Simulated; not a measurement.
# GdB6: the cost of one run

Computed with an electronic-structure code (DFT PBE, scalar-relativistic, plane waves, PAW, unless a step's input says otherwise).

1 further run of the same task is left out (it didn't finish).

## Step 1: The structure to begin with

Symmetry: Pm-3m, No. 221, cubic system. The conventional cell has a = 4.113 Å, b = 4.113 Å, c = 4.113 Å, α = 90.00°, β = 90.00°, γ = 90.00°. Gd (site symmetry m-3m) is surrounded by 24 B at 3.02 Å. B (site symmetry 4mm) has 5 B at 1.64 to 1.75 Å as nearest neighbours.

As a file:

```xyz
7
Lattice="4.1132 0.0000 0.0000 0.0000 4.1132 0.0000 0.0000 0.0000 4.1132" Properties=species:S:1:pos:R:3 pbc="T T T"
Gd    0.0000    0.0000    0.0000
B     0.8194    2.0566    2.0566
B     3.2938    2.0566    2.0566
B     2.0566    2.0566    0.8194
B     2.0566    2.0566    3.2938
B     2.0566    0.8194    2.0566
B     2.0566    3.2938    2.0566
```

It is the result of an earlier relaxation at this level (volume 9.94 Å³/atom; gap on the mesh: none (metal), site moments up to 6.7 μB).

## Step 2: The bulk in the cell of the plane

Contents of input.yaml:

```yaml
crystal:
  lattice:
    - [4.1131893019, 0.0, 0.0]
    - [0.0, 4.1131893019, 0.0]
    - [0.0, 0.0, 4.1131893019]
  atoms:
    - { symbol: Gd, position: [0.0, 0.0, 0.0], spin: 7.42 }
    - { symbol: B, position: [0.5, 0.5, 0.1992055519] }
    - { symbol: B, position: [0.5, 0.5, 0.8007944481] }
    - { symbol: B, position: [0.5, 0.8007944481, 0.5] }
    - { symbol: B, position: [0.5, 0.1992055519, 0.5] }
    - { symbol: B, position: [0.8007944481, 0.5, 0.5] }
    - { symbol: B, position: [0.1992055519, 0.5, 0.5] }
basis:
  ecutwfc: 420
kpoints:
  mp_grid: { grid: [9, 9, 9] }
hamiltonian:
  xc: pbe
scf:
  occupations: { method: gaussian, width: 0.1 }
output:
  forces: true
  stress: true
  eigenvalues: true
  populations: true
  write_density: true
  write_potential: true
  elf: true
  volumetric_format: npy
magnetization:
  spin_polarized: true
```

Command:

```
dft run input.yaml --threads 4 --pin off --max-ram 10240MiB --backend cpu --events-out ev --progress --plain --runs-dir out
```

**Question.** How long does this run take on 4 threads of Arm Neoverse V1, shared host, and how much memory does it need?

About 4.5 s, with a peak of 0.48 GiB.
